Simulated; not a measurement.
ZnCdSe2, ordered on the zincblende lattice (P-4m2) with 4 atoms a cell, relaxed with r2SCAN, was run under altered settings. All numbers are computed, without spin polarisation but where a row says otherwise.

```
CELL_PARAMETERS angstrom
4.15060 0.00000 0.00000
0.00000 4.15060 0.00000
0.00000 0.00000 5.95477
ATOMIC_POSITIONS crystal
Zn 0.00000 0.00000 0.00000
Se 0.00000 0.50000 0.22620
Cd 0.50000 0.50000 0.50000
Se 0.50000 0.00000 0.77380
```

The base run's other keys:
```yaml
kpoints:
  mp_grid: { grid: [4, 4, 4] }
hamiltonian:
  xc: r2scan
scf:
  occupations: { method: fixed }
  n_extra_bands: 5
```

It takes 8 iterations with 2597 plane waves at 500 eV and 18 k points, and leaves a mean stress of +0.06 GPa. The gap over this mesh is 1.300 eV. It ran on 4 threads of Arm Neoverse N1 (shared host).

Outcomes, with energy and stress as changes against the base:
```tsv
setting	outcome	ΔF (meV/atom)	Δ mean stress (GPa)	gap on the mesh (eV)	iterations	wall time
scf.mixing.ndim: 2	converged	0.0	0.00	1.300	12	9.3 s
kpoints.mp_grid.grid: [2, 4, 6]	converged, warned	+86	+0.66	1.273	8	10 s
hamiltonian.dispersion: d2	refused	–	–	–	–	0.02 s
basis.ecutwfc: 120	converged, warned	+98462	-35.01	none	9	1.9 s
kpoints.mp_grid.grid: [0, 4, 4]	refused	–	–	–	–	0.18 s
basis.ecutrho_ratio: 2	converged, warned	-0.8	+0.04	1.300	8	6.5 s
hamiltonian.dispersion: d3bj	converged, warned	-152	-0.95	1.300	8	7.6 s
basis.ecutwfc: 0	refused	–	–	–	–	0.17 s
magnetization.initial_magnetization: 2.0	refused	–	–	–	–	0.18 s
scf.occupations: gaussian 0.2	converged	0.0	0.00	1.300	8	7.6 s
hamiltonian.pseudopotentials: ultrasoft	refused	–	–	–	–	0.02 s
hamiltonian.xc: lda (cutoff then 420 eV)	converged	–	-3.24	0.515	8	3.1 s
```
A dash marks a value that wasn't obtained or can't be compared. Stress is positive in compression. Its mean hides that meshes of lower symmetry stress the axes unequally. The base took 7.7 s.

- kpoints.mp_grid.grid: [2, 4, 6]. The free energy moves by +86 meV an atom, the mean stress by +0.66 GPa (single components by up to 2.8) and the gap on the mesh by -0.026 eV (to 1.273). The mesh breaks the crystal's symmetry, so the stress, and any force that symmetry no longer fixes, lose it too. The mesh is too coarse. Warned: symmetry narrowed by mesh.
- hamiltonian.dispersion: d2. The program doesn't start. Error: YAML parse error: line 15 column 15: hamiltonian.dispersion: `d2` is not `none`, `rvv10`, `d3bj`, `d3bjatm`, `d4` or a map `{method: …, s8: …, a1: …, a2_bohr: …}` (numbers without units, a2 in bohr) or `{method: …, functional: …}`
- basis.ecutwfc: 120. 319 plane waves in place of 2597. The free energy moves by +98462 meV an atom, the mean stress by -35.01 GPa and the gap on the mesh by -1.300 eV (no gap is left). The basis is too small: these are errors of the cutoff. Warned: cutoff below recommended, metallic iterate, unresolved pair at count.
- kpoints.mp_grid.grid: [0, 4, 4]. It is rejected at once. Error: invalid value for `kpoints.mp_grid.grid`: each dimension must be in 1..=255
- basis.ecutrho_ratio: 2. Energy, stress and gap stay within 1 meV an atom, 0.1 GPa and 0.005 eV of the base. The result hardly depends on this setting here. Warned: cutoff below recommended.
- hamiltonian.dispersion: d3bj. The free energy moves by -152 meV an atom, the mean stress by -0.95 GPa and the gap on the mesh by 0.000 eV (to 1.300). A pairwise correction adds to energy, forces and stress and leaves the bands alone. Warned: dispersion damping borrowed.
- basis.ecutwfc: 0. The program doesn't start. Error: invalid value for `basis.ecutwfc`: must be finite and > 0; got 0 eV
- magnetization.initial_magnetization: 2.0. The program doesn't start. Error: inconsistent input (scf.occupations.method, magnetization): a σ = 0 step fill (method: fixed, or a smearing width below the step floor) with no hard lock on the total moment puts the same N_el/2 bands in each spin channel, which gives a total moment of zero, but the starting moments sum to +2.0000 μB […]
- hamiltonian.pseudopotentials: ultrasoft. The program doesn't start. Error: YAML parse error: line 15 column 29: unknown variant `uspp`, expected one of nc, nc_fr, paw, paw_fr, all_electron
- hamiltonian.xc: lda. The cutoff follows the functional, from 500 to 420 eV. The mean stress moves by -3.24 GPa and the gap on the mesh by -0.785 eV (to 0.515). It's another functional on the same cell, so totals aren't comparable.

Within 1 meV an atom, 0.1 GPa and 0.005 eV of the base stay: scf.mixing.ndim: 2; basis.ecutrho_ratio: 2; scf.occupations: gaussian 0.2.

The runs are scalar-relativistic, without spin-orbit coupling.
